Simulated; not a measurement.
Theory: DFT PBE, scalar-relativistic, plane waves, PAW. All cells share a 420 eV cutoff and Γ-centred k meshes spaced about 0.3 Å⁻¹ or finer (0.25 for metals, 2π included). No spin polarisation.

All energies are static (0 K, no zero-point motion).

Compare these two cells of ZrPb2O4, each relaxed at this level.

A.

```yaml
crystal:
  lattice:
    - [0.00000, 4.99247, 4.99247]
    - [4.99247, 0.00000, 4.99247]
    - [4.99247, 4.99247, 0.00000]
  atoms:
    - { symbol: Zr, position: [0.50000, 0.50000, 0.50000] }
    - { symbol: Zr, position: [0.75000, 0.75000, 0.75000] }
    - { symbol: Pb, position: [0.62500, 0.12500, 0.12500] }
    - { symbol: Pb, position: [0.12500, 0.12500, 0.62500] }
    - { symbol: Pb, position: [0.12500, 0.12500, 0.12500] }
    - { symbol: Pb, position: [0.12500, 0.62500, 0.12500] }
    - { symbol: O, position: [0.38437, 0.84690, 0.38437] }
    - { symbol: O, position: [0.84690, 0.38437, 0.38437] }
    - { symbol: O, position: [0.38437, 0.38437, 0.84690] }
    - { symbol: O, position: [0.38437, 0.38437, 0.38437] }
    - { symbol: O, position: [0.86563, 0.40310, 0.86563] }
    - { symbol: O, position: [0.86563, 0.86563, 0.86563] }
    - { symbol: O, position: [0.40310, 0.86563, 0.86563] }
    - { symbol: O, position: [0.86563, 0.86563, 0.40310] }
```

B.

```yaml
crystal:
  lattice:
    - [1.91598, 1.10619, 9.84067]
    - [-1.91598, 1.10619, 9.84067]
    - [0.00000, -2.21238, 9.84067]
  atoms:
    - { symbol: Zr, position: [0.00000, 0.00000, 0.00000] }
    - { symbol: Pb, position: [0.23463, 0.23463, 0.23463] }
    - { symbol: Pb, position: [0.76537, 0.76537, 0.76537] }
    - { symbol: O, position: [0.07412, 0.07412, 0.07412] }
    - { symbol: O, position: [0.92588, 0.92588, 0.92588] }
    - { symbol: O, position: [0.31162, 0.31162, 0.31162] }
    - { symbol: O, position: [0.68837, 0.68837, 0.68837] }
```

Question: Which form is favoured at zero pressure, and by what margin per atom?

Answer: B is lower, by 64 meV/atom. A has space group Fd-3m (No. 227), 17.8 Å³/atom and a gap of 1.84 eV on its mesh; B has space group R-3m (No. 166), 17.9 Å³/atom and a gap of 2.03 eV. Counting O atoms around Pb and Zr (those within 1.25 times the shortest such distance or 1.15 times the sum of covalent radii, 1.27 where that leaves under three; the shortest distance is added where it exceeds 1.18 times the sum of covalent radii), A has Zr 4, Pb 6 from 2.6 Å and B has Zr 8, Pb 4. In A, Zr has 4 O at 2.00 Å; Pb has 6 O at 2.59 Å; O has 1 Zr at 2.00 Å and 3 Pb at 2.59 Å. In B, around Zr lie 8 O at 2.19–2.30 Å; Pb has 4 O at 2.27–2.33 Å; O on its first site is surrounded by 1 Zr at 2.19 Å, 3 Pb at 2.33 Å and 3 O at 2.70 Å; 1 more site not described. Both come from trial cells of a structure search, whose lowest cell (Pbam, 17.1 Å³/atom) lies 72 meV/atom below the lower of the two.

No dispersion correction is applied, so the spacing and binding between layers, chains or molecules are poorly described (R-3m), and this can change margins and order among such cells. Spin–orbit coupling, which can matter for Pb, is left out. Kohn–Sham gaps at this level usually fall short of measured ones. The missing spin–orbit coupling can work the other way here. Cells relaxed within their symmetry can be saddle points. Some candidate types were left out of the draw beforehand, so a known form may be missing.

Time and hardware: 3 of the runs behind this (PBE cell relaxation; inputs of 7 to 14 atoms) took 46 s to 7.2 min of wall time each, on one thread of Intel Xeon Platinum 8488C (Sapphire Rapids). Launch command: `dft run input.yaml --threads 1 --pin off --max-ram 2560MiB --backend cpu --events-out ev --progress --plain --runs-dir out`. The hosts were shared with other jobs. The program was a development build.
